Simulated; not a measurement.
Input

```yaml
crystal:
  lattice:
    - [-2.926199026, 2.9274481369, 1.5722019738]
    - [2.9274481369, -2.926199026, 1.5722019738]
    - [2.925688951, 2.925688951, -1.5699122854]
  atoms:
    - { symbol: Sn, position: [1.17394e-05, 0.9999882606, 1.0] }
    - { symbol: Sn, position: [0.7499882606, 0.2500117394, 0.5] }
hamiltonian:
  xc: pbesol
  pseudopotentials:
    kind: paw
    paw:
      Sn: "pseudopotentials/Sn.paw"
basis:
  ecutwfc: 420
  fft_grid_basis: typed
kpoints:
  mp_grid: { grid: [19, 19, 13], shift: [0, 0, 0] }
magnetization:
  spin_polarized: false
scf:
  occupations: { method: fermi_dirac, width: 0.1 }
```

and its output:

```
Warning: the record states the generating functional pbe (its physics header spells it `PBE`), which answers neither for hamiltonian.xc's functional nor for the pbesol family's — results may be inconsistent (PPs are generated against a specific XC)
Engine: dft, aarch64-unknown-linux-gnu
Pseudopotentials: kind: paw
Pseudopotential: Sn, paw, valence charge 14, recommended cutoff 420 eV (normal) 
Functional definition: PBEsol
  exchange = pbesol_x
  correlation = pbesol_c
Crystal: 2 atoms, lattice volume = 53.862 Å³
Basis set: ecut = 420 eV, 1057 PW (Γ)
Bands: 18, of which v1, the nominal top of the filled ones, is band 14 counted from 1 (13 counted from 0)
Symmetry: 4 space group operations
Space group: C2/c (ITA 15), of the structure as read, at distance tolerance 3.8e-5 Å
k-points: 1240 of 4693
Non-local potential: Sn, projectors of the file, l = 0: 2, l = 1: 2, l = 2: 2, l = 3: 2
PAW form: soft (Blöchl's): semilocal exchange-correlation on the pseudo side does not see the compensation charge
PAW frozen core: Sn, regenerated for the run's functional, and the local potential with it (the file was generated under x = pbe(κ = 0.804, μ = 0.2195149727645171), c = pbe(β = 0.06672455060314922))
PAW one-centre angular grid: Sn, 590 points (default); XC on 64 Gauss nodes
Initial density: superposition of atomic densities (neutral atoms: chi_scale 0, normalization atom), corrected by the library's trained network
Initial wavefunctions: pseudopotential atomic-orbital guess
Functional: x = pbesol(κ = 0.804, μ = 0.12345679012345678), c = pbesol(β = 0.046)
SCF iter   1: F=—  HF=-11899.582024 eV  |F-HF|=—  |Δ(HF+E_count)|=         —  Δρ=2.49e-3  dr2=2.28e-3  ethr=1.77e-3  ⟨swp⟩=5.5  Hψ=110432  notcnv=0
SCF iter   2: F=—  HF=-11899.579150 eV  |F-HF|=—  |Δ(HF+E_count)|=   2.87e-3  Δρ=1.58e-3  dr2=9.52e-4  ethr=8.15e-6  ⟨swp⟩=2.3  Hψ=45532  notcnv=0
SCF iter   3: F=—  HF=-11899.578895 eV  |F-HF|=—  |Δ(HF+E_count)|=   2.54e-4  Δρ=7.21e-4  dr2=1.49e-4  ethr=3.40e-6  ⟨swp⟩=2.0  Hψ=39756  notcnv=0
SCF iter   4: F=—  HF=-11899.578784 eV  |F-HF|=—  |Δ(HF+E_count)|=   1.11e-4  Δρ=3.50e-4  dr2=4.88e-5  ethr=5.33e-7  ⟨swp⟩=2.0  Hψ=39763  notcnv=0
SCF iter   5: F=—  HF=-11899.578767 eV  |F-HF|=—  |Δ(HF+E_count)|=   1.75e-5  Δρ=2.12e-4  dr2=1.76e-5  ethr=1.74e-7  ⟨swp⟩=2.0  Hψ=35875  notcnv=0
SCF iter   6: F=—  HF=-11899.578758 eV  |F-HF|=—  |Δ(HF+E_count)|=   8.64e-6  Δρ=7.35e-5  dr2=1.99e-6  ethr=6.29e-8  ⟨swp⟩=2.0  Hψ=34836  notcnv=0
SCF iter   7: F=-11899.578757 eV  HF=-11899.578757 eV  |F-HF|=1.13e-7  |Δ(HF+E_count)|=   1.03e-6  Δρ=1.80e-5  dr2=9.34e-8  ethr=3.57e-10  ⟨swp⟩=1.0  Hψ=67018  notcnv=0
SCF 1 converged in 7 iterations: F = -11899.578757 eV  dr2 = 9.34e-8
SCF converged after 7 iterations
Free energy (F): -11899.578757 eV
Harris-Foulkes:  -11899.578757 eV  (|F-HF|=1.13e-7)
Internal energy: -11899.548719 eV  (E = F + TS)
E sigma→0 (E₀):  -11899.563738 eV
Entropy (-TS):   -0.030038 eV (-15.019 meV/atom)
Fermi energy:    10.682342 eV
--- Per-component energies (eV) ---
  E_band       = -163.928877
  E_kinetic    = 374.454436
  E_local      = -1692.954988  (includes V_loc(G=0)·N_el)
  E_nonlocal   = -61.134333
  E_hartree    = 1059.413108
  E_xc         = -758.961705
  E_vxc        = -194.417574  (∫ρ·V_xc dr)
  E_paw        = -8129.764672  (= ΣΔE_a)
  E_vpaw       = -708.720525  (= ΣTr[D̂ρ^β])
  E_aug_tail   = -0.000001  (compensation charges beyond the density's cutoff)
  E_ewald      = -2691.170244
  E_core_change = 0.569680  (= ΣΔE_core)
  E_smearing   = -0.030038  (= −TS)
  E_closure    = 0.000000  (closes the sum)
  Σ components = -11899.578757   (vs F -11899.578757, Δ=0.00e0)
```

Cost: the run behind this (2 atoms in its input) took 24 s of wall time on 4 threads (processor not recorded). The program was a development build.
